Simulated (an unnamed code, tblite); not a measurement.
## A script for SrCa3Se4 (GFN1-xTB)

These are simulated results from tblite 0.8.0, not measurements. The cell was built from a prototype and was relaxed with r2SCAN in plane waves (unnamed code). It may be hypothetical. All runs are without spin polarisation.

The symmetry is I4/mmm (No. 139, tetragonal); a = 6.034 Å, c = 12.033 Å in the conventional setting, 27.38 Å³ an atom. Around Sr lie 6 Se at 3.02–3.08 Å; around Se lie 5 Ca at 2.93–3.02 Å and 1 Sr at 3.08 Å; around Ca lie 6 Se at 3.01–3.02 Å; around Se lie 4 Ca at 3.01–3.02 Å and 2 Sr at 3.02 Å; around Ca lie 6 Se at 2.93–3.02 Å.

tblite solves periodic systems at the zone centre alone, so the script builds a cluster of 2×2×1 conventional cells (64 atoms), which folds in a coarse mesh of k points.

The script, run.py:

```python
import json
from ase import Atoms
from ase.build import make_supercell
from ase.units import Bohr, GPa, Hartree
from tblite.interface import Calculator

atoms = Atoms(['Sr', 'Se', 'Ca', 'Se', 'Ca', 'Se', 'Ca', 'Se'],
              cell=[[-3.01702279, 3.01702279, 6.01654857], [3.01702279, -3.01702279, 6.01654857], [3.01702279, 3.01702279, -6.01654857]],
              scaled_positions=[[0.0, 0.0, 0.0], [0.743754631, 0.743754631, 0.0], [0.25, 0.75, 0.5], [0.0, 0.5, 0.5], [0.5, 0.5, 0.0], [0.256245369, 0.256245369, 0.0], [0.75, 0.25, 0.5], [0.5, 0.0, 0.5]],
              pbc=True)
cluster = make_supercell(atoms, [[0, 2, 2], [2, 0, 2], [1, 1, 0]])
calc = Calculator('GFN1-xTB', cluster.numbers, cluster.positions / Bohr, lattice=cluster.cell[:] / Bohr, periodic=cluster.pbc)
calc.set('temperature', 0.02 / Hartree)
calc.set('max-iter', 150)
res = calc.singlepoint()
levels = res.get('orbital-energies') * Hartree
nv = round(res.get('orbital-occupations').sum() / 2)
cells = len(cluster) // len(atoms)
out = {'energy_per_cell': res.get('energy') * Hartree / cells, 'homo': levels[nv - 1], 'lumo': levels[nv],
       'stress': (-res.get('virial') * Hartree / cluster.get_volume() / GPa).tolist(), 'charges': res.get('charges')[:len(atoms)].tolist(), 'electrons': 2 * nv / cells}
json.dump(out, open('results.json', 'w'))
for key, value in out.items():
    print(key, value)
```

Command: `python run.py`.

What it printed:

```
------------------------------------------------------------
  cycle        total energy    energy error   density error
------------------------------------------------------------
      1     -98.10794289017  -9.7702757E+01   8.4247049E-01
      2      22315.42855352   2.2413536E+04   5.8361151E+00
      3      1938.933544783  -2.0376495E+04   1.4472754E+00
      4      3365.160423192   1.4262269E+03   1.9580160E+00
      5      4311.248257331   9.4608783E+02   2.0280488E+00
      6      35.08303019901  -4.2761652E+03   5.4700312E-01
      7     -89.58133653450  -1.2466437E+02   3.8986027E-01
      8     -75.40431964738   1.4177017E+01   3.1557811E-01
      9     -129.8103914360  -5.4406072E+01   2.2862654E-01
     10     -122.7670811828   7.0433103E+00   1.9944492E-01
     11     -132.9915869077  -1.0224506E+01   1.2904789E-01
     12     -133.2784027964  -2.8681589E-01   9.5610154E-02
     13     -133.4377174793  -1.5931468E-01   3.0328167E-02
     14     -133.3957775265   4.1939953E-02   1.5522443E-02
     15     -133.2793363166   1.1644121E-01   1.4554120E-02
     16     -133.2769881224   2.3481943E-03   1.4680981E-02
     17     -133.3658169921  -8.8828870E-02   8.7153015E-03
     18     -133.4107111529  -4.4894161E-02   5.3640366E-03
     19     -133.4263350060  -1.5623853E-02   3.7135259E-03
     20     -133.4378398811  -1.1504875E-02   1.7034467E-03
     21     -133.4399599514  -2.1200702E-03   6.1589669E-04
     22     -133.4401554154  -1.9546401E-04   2.5815526E-04
     23     -133.4401567999  -1.3845343E-06   1.2966843E-04
     24     -133.4401544705   2.3294103E-06   6.3453760E-05
     25     -133.4401570412  -2.5706818E-06   3.1358041E-05
     26     -133.4401575097  -4.6855112E-07   1.3786226E-05
------------------------------------------------------------

energy_per_cell -453.8864546437274
homo 82.98280948044213
lumo 86.00868702351616
stress [[-19.24120318185387, 0.004131123217705682, 0.008551260764344877], [0.004131123217705719, -19.24120318185426, 0.008551260764291437], [0.008551260764344941, 0.008551260764291474, -18.953402224678573]]
charges [0.9166423886203772, -0.9052675266874269, 0.946646883900465, -0.98175408281861, 0.9549331529744179, -0.9041813072154247, 0.9466468839003981, -0.9817540828186287]
electrons 32.0
```

The cycle table is in hartree for the whole cluster, and the lines after it are in eV (the energy for one cell). The printed stress is in GPa and positive in compression, and the pressure is its mean diagonal.

GFN1-xTB gives a gap of 3.03 eV. On the same cell, plane-wave PBE (unnamed code, 6×6×6 k points and the special points) gives a gap of 2.10 eV and r2SCAN a gap of 2.56 eV; on shared hosts these took about 32 and 66 core-seconds on the 8-atom cell. Semilocal gaps usually lie below measured ones. xTB was fitted to molecules, so gaps, charges and pressures of solids can be far off, and the gap also depends on the size of the cluster.

The same script was run on cells scaled at fixed shape and fractional coordinates:

```tsv
volume (Å³/atom)	energy (meV/atom)	pressure (GPa, positive in compression)	gap (eV)
24.10	-453.2	-26.08	4.42
25.74	-209.2	-21.85	3.67
27.38	0.0	-19.15	3.03
29.03	186.1	-17.29	2.52
30.67	355.8	-15.90	2.11
```

The minimum lies beyond the smallest of these volumes.

xTB was fitted mostly to molecules, and a small cluster samples few k points, so gaps, pressures and kinks along a curve can be far from a solid's.

The runs are scalar-relativistic, without spin-orbit coupling.
